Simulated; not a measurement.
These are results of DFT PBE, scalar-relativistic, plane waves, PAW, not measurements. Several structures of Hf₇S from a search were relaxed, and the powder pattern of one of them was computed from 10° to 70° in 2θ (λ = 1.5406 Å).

Cu Kα1 powder pattern (kinematic, no thermal factors).
| 2θ (°) | relative intensity |
| --- | --- |
| 15.96 | 8 |
| 22.65 | 6 |
| 27.83 | 2 |
| 32.25 | 20 |
| 36.18 | 100 |
| 39.77 | 47 |
| 46.25 | 1 |
| 49.24 | 2 |
| 52.10 | 2 |
| 54.85 | 1 |
| 57.51 | 13 |
| 60.09 | 23 |
| 62.61 | 25 |
| 67.48 | 13 |
| 69.86 | 1 |

Question: Which structure gives it?
A.

```cif
data_structure
_symmetry_space_group_name_H-M 'P-3m1'
_symmetry_Int_Tables_number 164
_cell_length_a 3.2640
_cell_length_b 3.2640
_cell_length_c 18.7233
_cell_angle_alpha 90.000
_cell_angle_beta 90.000
_cell_angle_gamma 120.000
_cell_volume 172.74
loop_
_atom_site_label
_atom_site_type_symbol
_atom_site_symmetry_multiplicity
_atom_site_Wyckoff_symbol
_atom_site_fract_x
_atom_site_fract_y
_atom_site_fract_z
_atom_site_occupancy
Hf1 Hf 1 b 0.00000 0.00000 0.50000 1
Hf2 Hf 2 d 0.33333 0.66667 0.36478 1
Hf3 Hf 2 d 0.33333 0.66667 0.77242 1
Hf4 Hf 2 d 0.66667 0.33333 0.90253 1
S1 S 1 a 0.00000 0.00000 0.00000 1
```

B.

```cif
data_structure
_symmetry_space_group_name_H-M 'P-6m2'
_symmetry_Int_Tables_number 187
_cell_length_a 3.2666
_cell_length_b 3.2666
_cell_length_c 18.6065
_cell_angle_alpha 90.000
_cell_angle_beta 90.000
_cell_angle_gamma 120.000
_cell_volume 171.95
loop_
_atom_site_label
_atom_site_type_symbol
_atom_site_symmetry_multiplicity
_atom_site_Wyckoff_symbol
_atom_site_fract_x
_atom_site_fract_y
_atom_site_fract_z
_atom_site_occupancy
Hf1 Hf 2 h 0.33333 0.66667 0.09739 1
Hf2 Hf 2 i 0.66667 0.33333 0.77007 1
Hf3 Hf 2 h 0.33333 0.66667 0.36595 1
Hf4 Hf 1 f 0.66667 0.33333 0.50000 1
S1 S 1 a 0.00000 0.00000 0.00000 1
```

C.

```cif
data_structure
_symmetry_space_group_name_H-M 'Pm-3'
_symmetry_Int_Tables_number 200
_cell_length_a 5.5471
_cell_length_b 5.5471
_cell_length_c 5.5471
_cell_angle_alpha 90.000
_cell_angle_beta 90.000
_cell_angle_gamma 90.000
_cell_volume 170.69
loop_
_atom_site_label
_atom_site_type_symbol
_atom_site_symmetry_multiplicity
_atom_site_Wyckoff_symbol
_atom_site_fract_x
_atom_site_fract_y
_atom_site_fract_z
_atom_site_occupancy
Hf1 Hf 6 g 0.75428 0.50000 0.00000 1
Hf2 Hf 1 a 0.00000 0.00000 0.00000 1
S1 S 1 b 0.50000 0.50000 0.50000 1
```

Answer: C. Its strongest line, at 2θ = 36.18°, has d = λ/(2 sin θ) = 2.481 Å and is the (2 1 0) reflection of the conventional Pm-3 cell with a = 5.547 Å. The others have their strongest lines at 34.8° (P-3m1); 37.2° (P-6m2). In energy it lies 333 meV/atom above the lowest of those shown.

These are computed cells and needn't be stable.

Cost: 3 of the runs behind this (PBE cell relaxation; inputs of 8 atoms) took 78 s to 3.4 min of wall time each, on one thread of Intel Xeon 6975P-C (Granite Rapids). Launch command: `dft run input.yaml --threads 1 --pin off --max-ram 2560MiB --backend cpu --events-out ev --progress --plain --runs-dir out`. The hosts were shared, and the program was a development build.
